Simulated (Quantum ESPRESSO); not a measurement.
# TiAs (F-43m) in Quantum ESPRESSO: notebook

Aim: see how the results for TiAs move with the level of theory and the settings. Levels: PBE, PBE+D2, PBE+D3(BJ), rPW86PBE+rVV10, rev-vdW-DF2. Tasks: phonons.

All numbers are computed with Quantum ESPRESSO 7.5; they aren't measurements. Logs are shortened: lines on timing, memory, paths and dates and some standing lists are left out, and cuts for length are marked.

### 1 The crystal as given

The structure is cubic, space group F-43m (No. 216). Conventional cell: a = 5.763 Å, b = 5.763 Å, c = 5.763 Å, α = 90.00°, β = 90.00°, γ = 90.00°. Ti (site symmetry -43m) is surrounded by 4 As at 2.50 Å. As (site symmetry -43m) is surrounded by 4 Ti at 2.50 Å.

The cell was built by a generator and needn't be a form met in nature.

### 2 Phonons, PBE

Contents of pw.in:

```
&CONTROL
  calculation = 'scf'
  prefix = 'pwscf'
  outdir = './tmp'
  pseudo_dir = './pseudo'
  tprnfor = .true.
  tstress = .true.
  disk_io = 'low'
/
&SYSTEM
  ibrav = 0
  A = 4.07515537
  nat = 2
  ntyp = 2
  ecutwfc = 45
  ecutrho = 360
  nbnd = 15
  occupations = 'smearing'
  smearing = 'mv'
  degauss = 0.01469973
/
&ELECTRONS
  conv_thr = 4d-10
  electron_maxstep = 120
  mixing_beta = 0.5
/
ATOMIC_SPECIES
Ti    47.8670 ti_pbe_v1.4.uspp.F.UPF
As    74.9216 as_pbe_v1.uspp.F.UPF
CELL_PARAMETERS alat
   0.0000000000    0.7071067820    0.7071067820
   0.7071067820    0.0000000000    0.7071067820
   0.7071067820    0.7071067820    0.0000000000
ATOMIC_POSITIONS alat
Ti     0.0000000000    0.0000000000    0.0000000000
As     1.0606601731    1.0606601731    1.0606601731
K_POINTS automatic
8 8 8 0 0 0
```

Contents of relax.in:

```
&CONTROL
  calculation = 'vc-relax'
  prefix = 'pwscf'
  outdir = './tmp'
  pseudo_dir = './pseudo'
  tprnfor = .true.
  tstress = .true.
  disk_io = 'low'
  nstep = 40
  forc_conv_thr = 0.0001
  etot_conv_thr = 1d-06
/
&SYSTEM
  ibrav = 0
  A = 4.07515537
  nat = 2
  ntyp = 2
  ecutwfc = 45
  ecutrho = 360
  nbnd = 15
  occupations = 'smearing'
  smearing = 'mv'
  degauss = 0.01469973
/
&ELECTRONS
  conv_thr = 4d-10
  electron_maxstep = 120
  mixing_beta = 0.5
/
&IONS
  ion_dynamics = 'bfgs'
/
&CELL
  cell_dynamics = 'bfgs'
  press = 0
  press_conv_thr = 0.2
/
ATOMIC_SPECIES
Ti    47.8670 ti_pbe_v1.4.uspp.F.UPF
As    74.9216 as_pbe_v1.uspp.F.UPF
CELL_PARAMETERS alat
   0.0000000000    0.7071067820    0.7071067820
   0.7071067820    0.0000000000    0.7071067820
   0.7071067820    0.7071067820    0.0000000000
ATOMIC_POSITIONS alat
Ti     0.0000000000    0.0000000000    0.0000000000
As     1.0606601731    1.0606601731    1.0606601731
K_POINTS automatic
8 8 8 0 0 0
```

Contents of scf2.in:

```
&CONTROL
  calculation = 'scf'
  prefix = 'pwscf'
  outdir = './tmp'
  pseudo_dir = './pseudo'
  tprnfor = .true.
  tstress = .true.
  disk_io = 'low'
/
&SYSTEM
  ibrav = 0
  A = 4.07882739
  nat = 2
  ntyp = 2
  ecutwfc = 45
  ecutrho = 360
  nbnd = 15
  occupations = 'smearing'
  smearing = 'mv'
  degauss = 0.01469973
/
&ELECTRONS
  conv_thr = 1d-13
  electron_maxstep = 120
  mixing_beta = 0.5
  startingpot = 'file'
  startingwfc = 'file'
/
ATOMIC_SPECIES
Ti    47.8670 ti_pbe_v1.4.uspp.F.UPF
As    74.9216 as_pbe_v1.uspp.F.UPF
CELL_PARAMETERS alat
   0.0000000000    0.7071067810    0.7071067810
   0.7071067810    0.0000000000    0.7071067810
   0.7071067810    0.7071067810    0.0000000000
ATOMIC_POSITIONS alat
Ti     0.0000000000    0.0000000000    0.0000000000
As     1.0606601715    1.0606601715    1.0606601715
K_POINTS automatic
8 8 8 0 0 0
```

Contents of ph.in:

```
phonons of TiAs
&INPUTPH
  prefix = 'pwscf'
  outdir = './tmp'
  tr2_ph = 1d-18
  fildyn = 'dyn'
  niter_ph = 90
  alpha_mix(1) = 0.4
/
0.0000000000 0.0000000000 0.0000000000
```

Contents of dynmat.in:

```
&INPUT
  fildyn = 'dyn'
  asr = 'crystal'
  filout = 'dynmat.disp'
  fileig = 'dynmat.eig'
/
```

Potentials or basis: GBRV 1.5 PBE.

Command:

```console
OMP_NUM_THREADS=1 pw.x -in pw.in > pw.out
OMP_NUM_THREADS=1 pw.x -in relax.in > relax.out
OMP_NUM_THREADS=1 pw.x -in scf2.in > scf2.out
OMP_NUM_THREADS=1 ph.x -in ph.in > ph.out
OMP_NUM_THREADS=1 dynmat.x -in dynmat.in > dynmat.out
```

pw.out:

```text
This program is part of the open-source Quantum ESPRESSO suite
     for quantum simulation of materials; please cite
         "P. Giannozzi et al., J. Phys.:Condens. Matter 21 395502 (2009);
         "P. Giannozzi et al., J. Phys.:Condens. Matter 29 465901 (2017);
         "P. Giannozzi et al., J. Chem. Phys. 152 154105 (2020);
     in publications or presentations arising from this work. More details at

     Message from routine setup:
     using ibrav=0 with symmetry is DISCOURAGED, use correct ibrav instead

     G-vector sticks info
     --------------------
     sticks:   dense  smooth     PW     G-vecs:    dense   smooth      PW
     Sum        1483     745    223                37309    13323    2229

     Using Slab Decomposition

     bravais-lattice index     =            0
     lattice parameter (alat)  =       7.7009  a.u.
     unit-cell volume          =     322.9343 (a.u.)^3
     number of atoms/cell      =            2
     number of atomic types    =            2
     number of electrons       =        17.00
     number of Kohn-Sham states=           15
     kinetic-energy cutoff     =      45.0000  Ry
     charge density cutoff     =     360.0000  Ry
     scf convergence threshold =      4.0E-10
     mixing beta               =       0.5000
     number of iterations used =            8  plain     mixing
     Exchange-correlation= SLA  PW   PBE  PBE
                           (   1   4   3   4   0   0   0)

     celldm(1)=   7.700928  celldm(2)=   0.000000  celldm(3)=   0.000000
     celldm(4)=   0.000000  celldm(5)=   0.000000  celldm(6)=   0.000000

     crystal axes: (cart. coord. in units of alat)
               a(1) = (   0.000000   0.707107   0.707107 )
               a(2) = (   0.707107   0.000000   0.707107 )
               a(3) = (   0.707107   0.707107   0.000000 )

     reciprocal axes: (cart. coord. in units 2 pi/alat)
               b(1) = ( -0.707107  0.707107  0.707107 )
               b(2) = (  0.707107 -0.707107  0.707107 )
               b(3) = (  0.707107  0.707107 -0.707107 )

     PseudoPot. # 1 for Ti read from file:
     ti_pbe_v1.4.uspp.F.UPF
     Pseudo is Ultrasoft + core correction, Zval = 12.0
     Generated by new atomic code, or converted to UPF format
     Using radial grid of  851 points,  6 beta functions with:
                l(1) =   0
                l(2) =   0
                l(3) =   1
                l(4) =   1
                l(5) =   2
                l(6) =   2
     Q(r) pseudized with  6 coefficients,  rinner =    1.000   1.000   1.000
                                                       1.000   1.000

     PseudoPot. # 2 for As read from file:
     as_pbe_v1.uspp.F.UPF
     Pseudo is Ultrasoft + core correction, Zval =  5.0
     Generated by new atomic code, or converted to UPF format
     Using radial grid of  875 points,  6 beta functions with:
                l(1) =   0
                l(2) =   0
                l(3) =   1
                l(4) =   1
                l(5) =   2
                l(6) =   2
     Q(r) pseudized with  8 coefficients,  rinner =    1.300   1.300   1.300
                                                       1.300   1.300

     atomic species   valence    mass     pseudopotential
     Ti               12.00    47.86700     Ti( 1.00)
     As                5.00    74.92160     As( 1.00)

     24 Sym. Ops. (no inversion) found

   Cartesian axes

     site n.     atom                  positions (alat units)
         1        Ti     tau(   1) = (   0.0000000   0.0000000   0.0000000  )
         2        As     tau(   2) = (   1.0606602   1.0606602   1.0606602  )

     number of k points=    29  Marzari-Vanderbilt smearing, width (Ry)=  0.0147
                       cart. coord. in units 2pi/alat
        k(    1) = (   0.0000000   0.0000000   0.0000000), wk =   0.0039062
        k(    2) = (   0.0883883   0.0883883  -0.0883883), wk =   0.0312500
        k(    3) = (   0.1767767   0.1767767  -0.1767767), wk =   0.0312500
        k(    4) = (   0.2651650   0.2651650  -0.2651650), wk =   0.0312500
        k(    5) = (  -0.3535534  -0.3535534   0.3535534), wk =   0.0156250
        k(    6) = (   0.1767767   0.0000000   0.0000000), wk =   0.0234375
[... 21 lines left out ...]
        k(   28) = (  -0.7071068   0.1767767   0.0000000), wk =   0.0468750
        k(   29) = (  -0.7071068   0.3535534   0.0000000), wk =   0.0234375

     Dense  grid:    37309 G-vectors     FFT dimensions: (  48,  48,  48)

     Smooth grid:    13323 G-vectors     FFT dimensions: (  36,  36,  36)

     Check: negative core charge=   -0.000005

     Initial potential from superposition of free atoms

     starting charge      15.9997, renormalised to      17.0000

     negative rho (up, down):  6.908E-04 0.000E+00
     Starting wfcs are   14 randomized atomic wfcs +    1 random wfcs

     Self-consistent Calculation

     iteration #  1     ecut=    45.00 Ry     beta= 0.50
     Davidson diagonalization with overlap
     ethr =  1.00E-02,  avg # of iterations =  4.5

     negative rho (up, down):  8.717E-04 0.000E+00

     total energy              =    -159.34601098 Ry
     estimated scf accuracy    <       0.50465352 Ry

     iteration #  2     ecut=    45.00 Ry     beta= 0.50
     Davidson diagonalization with overlap
     ethr =  2.97E-03,  avg # of iterations =  2.4

     negative rho (up, down):  5.789E-04 0.000E+00

     total energy              =    -159.31832031 Ry
     estimated scf accuracy    <       1.36253244 Ry
[... 73 lines left out ...]
     iteration # 11     ecut=    45.00 Ry     beta= 0.50
     Davidson diagonalization with overlap
     ethr =  1.73E-11,  avg # of iterations =  4.9

     negative rho (up, down):  5.011E-04 0.000E+00

     total energy              =    -159.56466183 Ry
     estimated scf accuracy    <          1.5E-09 Ry

     iteration # 12     ecut=    45.00 Ry     beta= 0.50
     Davidson diagonalization with overlap
     ethr =  8.55E-12,  avg # of iterations =  1.2

     negative rho (up, down):  5.011E-04 0.000E+00

     End of self-consistent calculation

          k = 0.0000 0.0000 0.0000 (  1639 PWs)   bands (ev):

   -50.2119 -26.4644 -26.4644 -26.4644  -4.0655   4.8943   4.8943   4.8943
     7.7978   7.7978  10.2581  11.9319  11.9319  11.9319  14.7731

          k = 0.0884 0.0884-0.0884 (  1654 PWs)   bands (ev):

   -50.2116 -26.4686 -26.4650 -26.4650  -3.9474   4.6019   4.9448   4.9448
     7.7613   7.7613  10.3689  11.5814  11.6966  11.6966  14.7310

          k = 0.1768 0.1768-0.1768 (  1642 PWs)   bands (ev):

   -50.2110 -26.4786 -26.4666 -26.4666  -3.6422   4.0044   5.0537   5.0537
     7.7466   7.7466   9.5030  11.1393  11.1393  11.9461  14.7969

          k = 0.2652 0.2652-0.2652 (  1640 PWs)   bands (ev):

   -50.2104 -26.4886 -26.4682 -26.4682  -3.3011   3.4858   5.1363   5.1363
     7.8762   7.8762   8.5015  10.5118  10.5118  12.1755  15.4833

          k =-0.3536-0.3536 0.3536 (  1676 PWs)   bands (ev):

   -50.2101 -26.4927 -26.4688 -26.4688  -3.1464   3.2808   5.1608   5.1608
     7.9992   7.9992   8.1141  10.1999  10.1999  12.1577  15.4597

          k = 0.1768 0.0000 0.0000 (  1647 PWs)   bands (ev):

   -50.2115 -26.4686 -26.4659 -26.4659  -3.9081   4.5370   4.9563   4.9563
     7.6188   7.8621  10.5427  11.2601  11.2601  12.0650  14.2637

          k = 0.2652 0.0884-0.0884 (  1647 PWs)   bands (ev):

   -50.2110 -26.4761 -26.4677 -26.4673  -3.6645   4.1052   5.0270   5.0513
     7.4926   7.9107   9.9077  10.6784  10.9071  12.3590  14.4161

          k = 0.3536 0.1768-0.1768 (  1639 PWs)   bands (ev):

   -50.2104 -26.4856 -26.4693 -26.4692  -3.3314   3.6605   5.0362   5.1548
     7.5725   7.9955   8.7006  10.1533  10.4659  12.7394  14.8533

          k =-0.2652-0.4419 0.4419 (  1650 PWs)   bands (ev):

   -50.2100 -26.4913 -26.4711 -26.4697  -3.1073   3.4266   4.9770   5.2115
     7.7771   8.0100   8.1155   9.9302   9.9781  12.6977  14.9073

          k =-0.1768-0.3536 0.3536 (  1643 PWs)   bands (ev):

   -50.2101 -26.4899 -26.4716 -26.4688  -3.1590   3.4964   4.9361   5.2146
     7.7859   7.9417   8.2606   9.7241  10.3981  12.7586  14.8554

          k =-0.0884-0.2652 0.2652 (  1642 PWs)   bands (ev):

   -50.2106 -26.4825 -26.4702 -26.4671  -3.4452   3.8282   4.9434   5.1503
     7.5967   7.9332   9.0525   9.9889  11.0986  12.7925  14.6131

          k = 0.0000-0.1768 0.1768 (  1650 PWs)   bands (ev):

   -50.2112 -26.4736 -26.4676 -26.4655  -3.7664   4.2758   4.9531   5.0318
     7.6215   7.8346  10.2425  10.4572  11.6500  12.1292  14.7438

          k = 0.3536 0.0000 0.0000 (  1636 PWs)   bands (ev):

   -50.2107 -26.4787 -26.4696 -26.4696  -3.5008   3.8781   5.1446   5.1446
     7.2183   8.0225  10.0661  10.0661  10.2594  12.0915  14.1051

          k = 0.4419 0.0884-0.0884 (  1654 PWs)   bands (ev):

   -50.2102 -26.4850 -26.4721 -26.4714  -3.2294   3.6177   5.1412   5.2687
     7.1703   8.1012   8.8682   9.5681   9.9415  12.6213  14.3377

          k =-0.1768-0.5303 0.5303 (  1651 PWs)   bands (ev):

   -50.2098 -26.4892 -26.4754 -26.4718  -3.0057   3.5973   4.8367   5.3455
     7.2932   8.0521   8.1095   9.4622   9.5292  13.0144  15.1148

          k =-0.0884-0.4419 0.4419 (  1646 PWs)   bands (ev):

   -50.2098 -26.4888 -26.4776 -26.4708  -2.9811   3.8108   4.4606   5.3466
     7.3896   7.7931   8.3328   9.1291   9.9012  13.2000  15.2679

          k = 0.0000-0.3536 0.3536 (  1634 PWs)   bands (ev):

   -50.2101 -26.4858 -26.4757 -26.4688  -3.1715   3.8215   4.6008   5.2734
     7.5923   7.8889   8.5091   9.2234  10.5702  13.5244  14.5213

          k = 0.5303 0.0000 0.0000 (  1652 PWs)   bands (ev):

   -50.2099 -26.4886 -26.4733 -26.4733  -3.0464   3.3914   5.4173   5.4173
     6.9027   8.1909   8.9543   9.0460   9.0460  12.3733  13.9676

          k =-0.0884-0.6187 0.6187 (  1648 PWs)   bands (ev):

   -50.2096 -26.4909 -26.4758 -26.4740  -2.8920   3.3774   5.2783   5.5012
     6.9060   8.1458   8.1495   8.9174   9.0508  12.7484  14.2087

          k = 0.0000-0.5303 0.5303 (  1666 PWs)   bands (ev):

   -50.2096 -26.4893 -26.4793 -26.4729  -2.8670   3.6913   4.6821   5.4658
     6.9541   7.9347   8.1794   9.0007   9.3114  13.0377  15.2785

          k =-0.7071 0.0000 0.0000 (  1660 PWs)   bands (ev):

   -50.2095 -26.4927 -26.4749 -26.4749  -2.8408   3.2266   5.5742   5.5742
     6.8361   8.2632   8.2778   8.6204   8.6204  12.5584  13.8336

          k = 0.3536 0.1768 0.0000 (  1648 PWs)   bands (ev):

   -50.2105 -26.4817 -26.4715 -26.4684  -3.4051   3.8309   4.9627   5.1856
     7.3954   8.0082   9.2180   9.6928  10.7164  13.0025  14.5175

          k =-0.2652-0.4419 0.6187 (  1636 PWs)   bands (ev):

   -50.2100 -26.4875 -26.4745 -26.4701  -3.1230   3.6806   4.7707   5.2846
     7.4982   7.9374   8.3691   9.3287  10.2032  13.4735  14.5845

          k =-0.1768-0.3536 0.5303 (  1644 PWs)   bands (ev):

   -50.2098 -26.4899 -26.4755 -26.4710  -2.9984   3.6589   4.6490   5.3129
     7.4614   7.8778   8.1843   9.3355   9.8429  13.3876  14.7047

          k =-0.1768-0.5303 0.7071 (  1654 PWs)   bands (ev):

   -50.2098 -26.4883 -26.4753 -26.4728  -3.0129   3.5469   5.0232   5.3964
     7.1164   7.9976   8.3902   8.9790   9.6748  13.1075  14.4608

          k =-0.0884-0.4419 0.6187 (  1651 PWs)   bands (ev):

   -50.2096 -26.4888 -26.4785 -26.4734  -2.8881   3.7722   4.6059   5.4277
     7.0082   7.8156   8.2357   8.9109   9.5405  13.5696  15.2184

          k = 0.0000-0.3536 0.5303 (  1643 PWs)   bands (ev):

   -50.2097 -26.4877 -26.4791 -26.4721  -2.9365   3.9858   4.3148   5.3907
     7.1979   7.7351   8.3793   8.8885   9.7942  13.8756  14.8803

          k =-0.7071 0.1768 0.0000 (  1648 PWs)   bands (ev):

   -50.2095 -26.4908 -26.4768 -26.4749  -2.8402   3.4733   5.1131   5.5032
     6.8289   7.8567   8.2739   8.6880   9.2317  13.1086  14.4545

          k =-0.7071 0.3536 0.0000 (  1628 PWs)   bands (ev):

   -50.2095 -26.4882 -26.4794 -26.4749  -2.8396   4.0103   4.3781   5.4358
     6.8247   7.7169   8.2809   8.7440   9.5328  14.2442  16.4704

     the Fermi energy is     7.4041 ev

!    total energy              =    -159.56466183 Ry
     estimated scf accuracy    <          9.7E-11 Ry
     smearing contrib. (-TS)   =      -0.00045135 Ry
     internal energy E=F+TS    =    -159.56421049 Ry

     The total energy is F=E-TS. E is the sum of the following terms:
     one-electron contribution =     -67.44707955 Ry
     hartree contribution      =      37.47354809 Ry
     xc contribution           =     -49.60780276 Ry
     ewald contribution        =     -79.98287626 Ry

     convergence has been achieved in  12 iterations

     negative rho (up, down):  5.011E-04 0.000E+00

     Forces acting on atoms (cartesian axes, Ry/au):

     atom    1 type  1   force =    -0.00000000    0.00000000   -0.00000000
     atom    2 type  2   force =     0.00000000   -0.00000000    0.00000000

     Total force =     0.000000     Total SCF correction =     0.000000

     Computing stress (Cartesian axis) and pressure

     negative rho (up, down):  5.011E-04 0.000E+00
          total   stress  (Ry/bohr**3)                   (kbar)     P=        2.01
   0.00001370   0.00000000  -0.00000000            2.01        0.00       -0.00
   0.00000000   0.00001370   0.00000000            0.00        2.01        0.00
  -0.00000000   0.00000000   0.00001370           -0.00        0.00        2.01

=------------------------------------------------------------------------------=
   JOB DONE.
=------------------------------------------------------------------------------=
```

Run time: 5.7 min. Hardware: 1 thread of Intel Xeon Platinum 8488C (Sapphire Rapids), shared host; peak memory 0.18 GiB.

Results:

```yaml
Free_energy: -2170.9879 eV
Relaxed_volume: 23.99 Å³/atom
Relaxed_cell: a = 4.079 Å, b = 4.079 Å, c = 4.079 Å, α = 60.00°, β = 60.00°, γ = 60.00°
Space_group_after_relaxing_to_0.05_Å: F-43m (No. 216)
Pressure_after_relaxing: 0.0 GPa
Band_gap_on_the_k_mesh: none (metal or under the smearing width)
Highest_phonon_frequency_at_Γ: 276 cm⁻¹
```

Final structure:
```
CELL_PARAMETERS angstrom
0.00000 2.88417 2.88417
2.88417 0.00000 2.88417
2.88417 2.88417 0.00000
ATOMIC_POSITIONS crystal
Ti 0.00000 0.00000 0.00000
As 0.75000 0.75000 0.75000
```

Phonon frequencies in cm⁻¹ (negative: imaginary):
| q point | frequencies |
| --- | --- |
| (0.000, 0.000, 0.000) | -2 -2 -2 276 276 276 |

Optical modes at Γ, degenerate ones joined:
| cm⁻¹ | components | symmetry | active in |
| --- | --- | --- | --- |
| 276 | 3 | T2 | IR and Raman |

(Continued in part 2 of 5.)
